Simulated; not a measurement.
The numbers come from plane-wave PAW DFT: PBEsol, no spin polarisation, 420 eV, 7×7×4 Γ-centred k points, fermi-dirac occupations (width 0.1 eV). Nothing was relaxed.

Computed maps in the lattice plane spanned by b (left to right, 4.34 Å, 13 points from zero) and c (bottom to top, 7.13 Å, 22 points from zero), 90° apart, at height 0.333 along a. The fields are smooth PAW ones with compensation charges, not the true ones near nuclei.

Valence density. Digits on a logarithmic scale: 0 up to 0.03 e/Å³, each further digit a factor of 1.6, 9 from 1.3 e/Å³ up:
```
3211111123444
3211111123444
3321112233444
4332222334454
4433333344555
4445774444555
4459998444444
4359999434444
3349998433333
2235884322222
2334443322222
2344554432212
3455665433222
4567776543223
4577777654323
4677347754323
4677357754323
4577777653223
3467776543222
3345555433333
3333443323343
3222222223444
```

ELF. Ten even steps from '0' (0.00) to '9' (0.86):
```
0000110000111
1100000011111
3321111233333
6531112466777
8630001478888
8601320178888
7304443058888
6115234036777
4104443025555
2101320023333
2221001222212
2467777642111
4789999863101
6899999985112
7997348996213
8992006997324
8993006997214
6998459985112
3799999962000
1489999720000
0147886200111
0012432000121
```

Q: The cell is SrMg₂P₂. Which atoms lie within 0.2 Å of this plane, and where (fractions of b and c)?

A: Mg at (0.33, 0.63), P at (0.33, 0.25). The whole cell:
```
Sr Mg P
1.0
     2.16936    3.75744    0.00000
    -2.16936    3.75744    0.00000
     0.00000    0.00000    7.12789
Sr Mg P
1 2 2
Direct
  0.00000 0.00000 0.00000
  0.33330 0.33340 0.63420
  0.66670 0.66660 0.36580
  0.33330 0.33340 0.25070
  0.66670 0.66660 0.74930
```

Origin: a known structure type with other elements, at an estimated volume, so it need not be a known compound.

The run behind this (5 atoms in its input) took 41 s of wall time on one thread (processor not recorded). The program was a development build.
